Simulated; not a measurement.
Put Ti3C in P6_322 (No. 182): Ti on 6g; C on 2c. This trial cell of Ti3C was written down by chemical analogy.

All numbers below come from an electronic-structure code, DFT PBE, scalar-relativistic, plane waves, PAW. Cutoff 420 eV, Γ-centred mesh, Gaussian smearing, no spin polarisation.

Formation energies are uncorrected and refer to the elements' standard structures at the same level.

Question: Give the relaxed lattice parameters and positions.

Answer:

Space group P6_322 (No. 182). a = 5.216 Å, b = 5.216 Å, c = 4.931 Å, α = 90.00°, β = 90.00°, γ = 120.00°
```tsv
atom	site	symmetry	x	y	z
Ti	6g	.2.	0.0000	0.6581	0.5000
C	2c	3.2	0.6667	0.3333	0.7500
```

Ti is surrounded by 2 C at 2.11 Å and 12 Ti at 2.97–3.09 Å; C has 6 Ti at 2.11 Å. Another local minimum with the same sites may exist.

Question: And its energy and gap?

Answer: The formation energy is −0.41 eV/atom and the gap on the 6×6×6 mesh of the 8-atom cell is 0 eV (a metal).

The last run used Gaussian smearing of 0.10 eV. The reference form of C is held partly by dispersion forces, which this level lacks. Symmetry constrained the relaxation, so the result can be a saddle point. Another cell of the same search, in P-3m1, lies 32 meV/atom lower, so this cell isn't the stable form at this level.

Wall-clock times, where recorded: PBE cell relaxation (3 runs, 4 to 8 atoms), 26 to 58 s each; PBE single point (8 atoms), 40 s. They ran on one thread of Intel Xeon at 2.7 GHz. Launch command: `dft run input.yaml --threads 1 --pin off --max-ram 2560MiB --backend cpu --events-out ev --progress --plain --runs-dir out`. This isn't a like-for-like benchmark. The hosts were shared, and the program was a development build.
